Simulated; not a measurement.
Trial structure of Si2Sn, not yet relaxed:

```cif
data_structure
_symmetry_space_group_name_H-M 'P-3m1'
_symmetry_Int_Tables_number 164
_cell_length_a 3.0206
_cell_length_b 3.0206
_cell_length_c 7.3989
_cell_angle_alpha 90.000
_cell_angle_beta 90.000
_cell_angle_gamma 120.000
_cell_volume 58.46
loop_
_atom_site_label
_atom_site_type_symbol
_atom_site_symmetry_multiplicity
_atom_site_Wyckoff_symbol
_atom_site_fract_x
_atom_site_fract_y
_atom_site_fract_z
_atom_site_occupancy
Si1 Si 2 d 0.66667 0.33333 0.16667 1
Sn1 Sn 1 b 0.00000 0.00000 0.50000 1
```

The calculation used DFT PBE, scalar-relativistic, plane waves, PAW. Cutoff 420 eV; k points 6×6×4 on the computed 3-atom cell (Γ-centred); Gaussian smearing, width 0.10 eV; no spin polarisation.

Formation energies are uncorrected and refer to the elements' standard structures at the same level. The references include grey tin.

**Question.** Estimate its pressure, forces and energy as it stands.

**Answer.** The pressure is 3.3 GPa (the mean over three directions, positive in compression), the largest force is 1.23 eV/Å, and the energy is +0.76 eV/atom against the elements. The shortest distance is 3.02 Å.

**Question.** Is it a good guess?

**Answer.** A rough one: relaxing gains about 0.52 eV/atom (the start's value is from the coarse mesh, so the gain is rough) in 27 ionic steps and ends at +0.24 eV/atom on the finer mesh. The symmetry stays P-3m1 (No. 164). The volume per atom grows by 6.8 %, from 19.5 to 20.8 Å³. The shortest distance goes from 3.02 Å (Si–Sn, Si–Si and Sn–Sn) to 2.41 Å (Si–Si). The ratio c/a of the conventional cell changes by a factor of 0.54. Conventional cell: a = 3.781 Å, c = 5.042 Å. Si is surrounded by 3 Si at 2.41 Å and 3 Sn at 2.97 Å; Sn is surrounded by 6 Si at 2.97 Å.

The last run used a 12×12×10 mesh (in the run's order of axes) for its 3-atom cell and Gaussian smearing of 0.10 eV. The relaxation can't lower the symmetry of the start, and the grade says only how near the guess is to its own end. Symmetry constrained the relaxation, so the result can be a saddle point. Another cell of Si2Sn relaxed alike, in P-3m1, lies 103 meV/atom lower, so this cell isn't the stable form at this level.

Wall-clock times, where recorded: PBE single point (3 atoms), 1.6 s; PBE cell relaxation (4 runs, 3 to 6 atoms), 11 s to 3.9 min each. They ran on one thread of Arm Neoverse V1. Launch command: `dft run input.yaml --threads 1 --pin off --max-ram 2560MiB --backend cpu --events-out ev --progress --plain --runs-dir out`. Each time covers all that its run computed. The hosts were shared, so the times are rough. The program was a development build.
